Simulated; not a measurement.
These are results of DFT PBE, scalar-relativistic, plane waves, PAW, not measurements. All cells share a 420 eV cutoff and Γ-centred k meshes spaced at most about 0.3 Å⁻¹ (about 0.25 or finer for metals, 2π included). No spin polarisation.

All energies are static (0 K, no zero-point motion).

**Question.** Which of these relaxed structures of In2GeO2 is the lowest in energy?
A.

```
In Ge O
1.0
    -2.81181    2.81181    4.06893
     2.81181   -2.81181    4.06893
     2.81181    2.81181   -4.06893
In Ge O
2 1 2
Direct
  0.50000 0.00000 0.50000
  0.00000 0.50000 0.50000
  0.50000 0.50000 0.00000
  0.75000 0.25000 0.50000
  0.25000 0.75000 0.50000
```

B.

```
In Ge O
1.0
    -1.91328    1.91328    5.96514
     1.91328   -1.91328    5.96514
     1.91328    1.91328   -5.96514
In Ge O
2 1 2
Cartesian
  0.0000 0.0000 4.0817
  0.0000 0.0000 7.8486
  0.0000 0.0000 0.0000
  0.0000 1.9133 2.9826
  1.9133 0.0000 2.9826
```

**Answer.** B. The other, A, lies 0.49 eV/atom higher. Forms: B I4/mmm; A I4/mmm. Both come from invented guesses. The lowest form computed isn't among them: it has space group P3m1 (No. 156), 20.5 Å³/atom and lies 50 meV/atom below the best shown.

Cells relaxed within their symmetry can be saddle points. Some structure types and database cells were kept out of the candidates from the start, so a known form may be missing.
